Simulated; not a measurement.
Theory: DFT PBE, scalar-relativistic, plane waves, PAW. All cells share a 420 eV cutoff and Γ-centred k meshes spaced at most about 0.3 Å⁻¹ (about 0.25 or finer for metals, 2π included). No spin polarisation in the final relaxations.

These are static total energies at zero pressure. All come from trial cells, and lower structures may exist.

Question: These unrelaxed guesses for TaAl₃N₄ are each relaxed within their symmetry. Order them by the energy at which they end, lowest first.
A.

```xyz
8
Lattice="3.3467 0.0000 0.0000 -1.6733 2.8983 0.0000 0.0000 0.0000 10.7999" Properties=species:S:1:pos:R:3 pbc="T T T"
Ta    0.0000    0.0000    5.3999
Al    0.0000    0.0000    0.0000
Al    0.0000    0.0000    2.7000
Al    0.0000    0.0000    8.0999
N     0.0000    1.9322    1.3500
N     0.0000    1.9322    6.7499
N     1.6733    0.9661    4.0500
N     1.6733    0.9661    9.4499
```

B.

```xyz
8
Lattice="3.3333 0.0000 0.0000 0.0000 3.3333 0.0000 0.0000 0.0000 9.4281" Properties=species:S:1:pos:R:3 pbc="T T T"
Ta    1.6667    1.6667    0.0000
Al    0.0000    0.0000    2.3570
Al    1.6667    1.6667    4.7140
Al    0.0000    0.0000    7.0711
N     0.0000    0.0000    0.0000
N     1.6667    1.6667    2.3570
N     0.0000    0.0000    4.7140
N     1.6667    1.6667    7.0711
```

C.

```xyz
8
Lattice="4.7140 0.0000 0.0000 0.0000 4.7140 0.0000 0.0000 0.0000 4.7140" Properties=species:S:1:pos:R:3 pbc="T T T"
Ta    0.0000    0.0000    0.0000
Al    0.0000    2.3570    2.3570
Al    2.3570    0.0000    2.3570
Al    2.3570    2.3570    0.0000
N     1.1785    1.1785    3.5355
N     1.1785    3.5355    1.1785
N     3.5355    1.1785    1.1785
N     3.5355    3.5355    3.5355
```

D.

```xyz
8
Lattice="-2.3570 2.3570 4.7140 2.3570 -2.3570 4.7140 2.3570 2.3570 -4.7140" Properties=species:S:1:pos:R:3 pbc="T T T"
Ta    0.0000    0.0000    4.7140
Al    2.3570    0.0000    2.3570
Al    0.0000    2.3570    2.3570
Al    0.0000    0.0000    0.0000
N     0.0000    2.3570    0.0000
N     2.3570    0.0000    0.0000
N     0.0000    0.0000    2.3570
N     0.0000    0.0000    7.0711
```

Answer: A (ends in P-3m1, 0 meV/atom), B (ends in P4/mmm, 35 meV/atom), C (ends in P-43m, 104 meV/atom), D (ends in I4/mmm, 133 meV/atom).

These runs have no spin–orbit coupling, which can matter for Ta. A magnetic state wasn't ruled out in cells without spin, among them P-43m. With atoms moved at random, P-43m came back. Other cells relaxed within their symmetry can be saddle points. Some types were kept out of the candidates beforehand, so the set may lack a known form.

Time and hardware: 4 of the runs behind this (PBE cell relaxation; inputs of 8 atoms) took 60 s to 3.6 min of wall time each, on one thread of Intel Xeon at 2.5 GHz (Skylake/Cascade Lake). Launch command: `dft run input.yaml --threads 1 --pin off --max-ram 2560MiB --backend cpu --events-out ev --progress --plain --runs-dir out`. The hosts were shared, so the times are rough. The program was a development build.
